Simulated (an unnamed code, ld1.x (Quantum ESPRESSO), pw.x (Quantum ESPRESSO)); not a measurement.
**pw.x on sc B: one setting changed**

Potential: norm-conserving RRKJ (Kleinman–Bylander form), ld1.x (Quantum ESPRESSO) 7.5, PBE; core [He], reference 2s2 2p1; waves: 2p (bound): rc 2.02 bohr; 3d channel at 0.05 Ry: rc 2.02 bohr; 2s (bound): rc 1.30 bohr; local part: the s channel; core correction: none; rho0 0.001.

The reference run (k-mesh 17³, cutoffs 70/280 Ry, Fermi–Dirac 0.01 Ry, mixing_beta 0.4, conv_thr 1e-9, no spin) gives -3.49 GPa at 6.721 Å³/atom, where all-electron LAPW gives -0.49 GPa. This run, with its own iteration cap, changes ecutwfc (ecutrho with it) to 8, a wrong or extreme entry chosen on purpose.

```
&control
  calculation='scf', prefix='x', pseudo_dir='./', outdir='./tmp', tstress=.true., disk_io='none'
/
&system
  ibrav=0, nat=1, ntyp=1, ecutwfc=8, ecutrho=32, nbnd=8,
  occupations='smearing', smearing='fd', degauss=0.01
/
&electrons
  conv_thr=1e-09, mixing_beta=0.4, electron_maxstep=70
/
ATOMIC_SPECIES
B 1.0 B.UPF
CELL_PARAMETERS angstrom
  1.88717119 0.00000000 0.00000000
  0.00000000 1.88717119 0.00000000
  0.00000000 0.00000000 1.88717119
ATOMIC_POSITIONS crystal
B 0.0000 0.0000 0.0000
K_POINTS automatic
17 17 17 0 0 0
```

```bash
pw.x < B.scf.in > B.scf.out
```

**Question.** How does the run end?

**Answer.** It stops with "cdiaghg: S matrix not positive definite". For a norm-conserving file S is the identity; the message here most likely means that the Davidson subspace became linearly dependent in so small a basis.

```
Message from routine setup:
     using ibrav=0 with symmetry is DISCOURAGED, use correct ibrav instead
     lattice parameter (alat)  =       3.5662  a.u.
     unit-cell volume          =      45.3556 (a.u.)^3
     number of electrons       =         3.00
     number of Kohn-Sham states=            8
     kinetic-energy cutoff     =       8.0000  Ry
     charge density cutoff     =      32.0000  Ry
     scf convergence threshold =      1.0E-09
     Exchange-correlation= PBE
     number of k points=   165  Fermi-Dirac smearing, width (Ry)=  0.0100
     iteration #  1     ecut=     8.00 Ry     beta= 0.40
     Error in routine cdiaghg (32):
     S matrix not positive definite
```

The run took about 0.1 s on one core of a shared host (Neoverse-V1, 32 threads, 247 GiB, load 14).
